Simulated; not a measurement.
Structures of Mg3Mo: which is lowest?

Plane-wave DFT with scalar-relativistic PAW potentials, cutoff 420 eV, Γ-centred meshes chosen by cell and gap, Gaussian smearing with energies taken to zero width. Every cell was relaxed (cell and atoms) in a run of its own, within the symmetry of its start. Functional: PBE.

Relaxed structures (starts from databases or built by putting these elements on another compound's sites):
A. Pm-3n, 8 atoms in the computed cell, a = 5.353 Å; sites (symmetry × multiplicity) Mg -4m.2 × 6, Mo m-3. × 2; start: built
B. P6_3/mmc, 8 atoms in the computed cell, a = 5.930 Å, c = 4.934 Å; sites (symmetry × multiplicity) Mg mm2 × 6, Mo -6m2 × 2; start: built

Problem. Rank them by energy. Could pressure change the order?

Solution.
| structure | group | E − E(lowest) (meV/atom) | V (Å³/atom) | gap on mesh (eV) |
| --- | --- | --- | --- | --- |
| B | P6_3/mmc | 0.0 | 18.78 | 0.00 |
| A | Pm-3n | 165 | 19.17 | 0.00 |

B is lowest, 165 meV/atom under A. The lowest is also the densest of these, so pressure wouldn't bring one of the others in at first order. Other structures may lie lower than all of these, and vibrations aren't counted.

Run times: of two timed runs behind this (PBE cell relaxation; inputs of 8 atoms), the shorter needed 54 s of wall time and the longer 66 s, on one thread of Intel Xeon Platinum 8488C (Sapphire Rapids). The hosts were shared with other jobs. The program was a development build.
